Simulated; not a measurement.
## Gd2SeO2 in the Ce2O2S-type structure

Method: r²SCAN, scalar-relativistic; collinear spin; PAW, 500 eV, Γ-centred 8×8×4 mesh, 0.05 eV Gaussian smearing. The datasets are the program's generated set soft_2.

```
Gd O Se
1.0
     3.89151    0.00000    0.00000
    -1.94576    3.37015    0.00000
     0.00000    0.00000    6.87710
Gd O Se
2 2 1
Cartesian
  0.0000 2.2468 1.9933
  1.9458 1.1234 4.8838
  0.0000 2.2468 4.2981
  1.9458 1.1234 2.5790
  0.0000 0.0000 0.0000
```

The start was a prototype's sites filled with these elements; the Crystallography Open Database holds the compound in this structure.

Magnetic state: ferromagnetic, site spin moments Gd 6.86 μB.

The run above is the reference. The same cell was run again with other input settings; several of them aren't fit for production, so the rows show the settings' effect and aren't properties of the material.

```tsv
keys changed	outcome	ΔE (meV/atom)	P (GPa)	gap on the mesh (eV)	cell moment (μB)	largest force component (eV/Å)	SCF iterations	rough core-seconds	new warnings
none (reference)	converged	0.0	0.0	2.22	14.00	0.005	–	–	–
scf.n_extra_bands: 4; hamiltonian.hubbard: {"sites": [{"species": "Gd", "l": "f", "u_eff": 2.0}], "double_counting": "fll"}; basis.ecutwfc: 500 → "400 eV"	refused	–	–	–	–	–	0	0.4	–
scf.occupations.method: "gaussian" → "cold"	converged	0.0	0.0	2.22	14.00	0.005	15	70	–
scf.lower_state_search: "off"; scf.algorithm: "density_mixing"; scf.initial_density.chi_scale: 0.1	converged	0.0	0.0	2.22	14.00	0.005	23	150	–
```

These changes also left energy (to 0.1 meV/atom), pressure, gap, moment and forces as in the reference: accuracy: "low"; scf.occupations.width: 0.05 → null; scf.occupations.method: "gaussian" → "tetrahedron" | scf.occupations.width: 0.05 → null; scf.occupations.method: "gaussian" → "tetrahedron".

ΔE is the energy with the smearing extrapolated to zero. It is left out where the change alters the Hamiltonian or the spin treatment. The varied runs start from atomic densities (corrected by the program's trained start where that serves), with the default search for lower states unless a row changes it, while the reference went on from a saved state, so a magnet may end in another state whatever the setting.

- Message for «scf.n_extra_bands: 4; hamiltonian.hubbard: {"sites": [{"species": "Gd", "l": "f", "u_eff": 2.0}], "double_counting": "fll"}; basis.ecutwfc: 500 → "400 eV"»: inconsistent input (scf.n_extra_bands): n_bands = 36 cannot host the net starting moment |Σ_I m_I| = 14.0000 μB: with N_el = 64 the majority spin channel must hold (N_el + |M|)/2 = 39.0000 electrons at no more than one per band — at least 39 bands (36 bands cap the reachable moment at 2·n_bands − N_el = 8.0000 μB); …

(1) What happens with these changes: hamiltonian.dispersion: "d3bjatm"?

Answer:

(1) outcome converged, P (GPa) -1.1, gap on the mesh (eV) 2.22, cell moment (μB) 14.00, largest force component (eV/Å) 0.005, SCF iterations 14, rough core-seconds 70.

The pair part of a dispersion correction pulls inward (a three-body part mostly pushes out), and in metals and ionic crystals with large ions it often overbinds.

2 further runs (cut off, refused for memory, with changed atoms or starts, or in doubt) are left out.

Of the reference: Semilocal functionals without a U place occupied f levels too high and empty ones too low, so gaps that touch them come out too small. Spin–orbit coupling, which matters for such heavy elements, is left out. The run wasn't fully tested for a lower electronic state. Site moments are of spin, integrated over atomic spheres.

Hardware for the timed runs behind this: 4 threads of Arm Neoverse V1. The machines were shared, and the program was a development build.
